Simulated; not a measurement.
# How an unstable ZrSi3 structure lowers its energy

The calculation used DFT PBE, scalar-relativistic, plane waves, PAW. All cells share a 420 eV cutoff and Γ-centred k meshes spaced at most 0.3 Å⁻¹ (0.19 for metals, 2π included).

The start was the Cu3Au (L1_2) type (Pm-3m, No. 221), relaxed within its symmetry. A cell of 8 atoms (2 times the primitive one) was then disturbed at random, relaxed without symmetry and relaxed once more on a fine mesh. For metals, differences of a few meV/atom aren't resolved.

Before:

Space group Pm-3m (No. 221). a = 3.990 Å, b = 3.990 Å, c = 3.990 Å, α = 90.00°, β = 90.00°, γ = 90.00°
```tsv
atom	site	symmetry	x	y	z
Zr	1a	m-3m	0.0000	0.0000	0.0000
Si	3c	4/mm.m	0.0000	0.5000	0.5000
```

After:

```cif
data_structure
_symmetry_space_group_name_H-M 'Pmm2'
_symmetry_Int_Tables_number 25
_cell_length_a 3.5371
_cell_length_b 4.0416
_cell_length_c 4.5587
_cell_angle_alpha 90.000
_cell_angle_beta 90.000
_cell_angle_gamma 90.000
_cell_volume 65.17
loop_
_atom_site_label
_atom_site_type_symbol
_atom_site_symmetry_multiplicity
_atom_site_Wyckoff_symbol
_atom_site_fract_x
_atom_site_fract_y
_atom_site_fract_z
_atom_site_occupancy
Zr1 Zr 1 a 0.00000 0.00000 0.93498 1
Si1 Si 1 c 0.50000 0.00000 0.46173 1
Si2 Si 1 d 0.50000 0.50000 0.10355 1
Si3 Si 1 b 0.00000 0.50000 0.49974 1
```

**Question.** Is this a distortion of the same structure or a reconstruction, and what lowers the energy?

**Answer.** A distortion: the Zr–Si network is kept, and Pm-3m (No. 221) becomes Pmm2 (No. 25). Each Zr has on average 4 Zr contacts in place of 6, shorter on average (3.99 → 3.79 Å); Si–Si bonds form, at 2.53 Å where the closest pair was 2.82 Å apart.

**Question.** What does it gain?

**Answer.** 34 meV/atom, with the volume going from 15.88 to 16.29 Å³/atom. Against the elements the energy goes from -0.14 to -0.17 eV/atom.

Cost: 4 runs of about 8.9 core-minutes in all, on Intel Xeon 6975P-C (Granite Rapids) (shared hosts).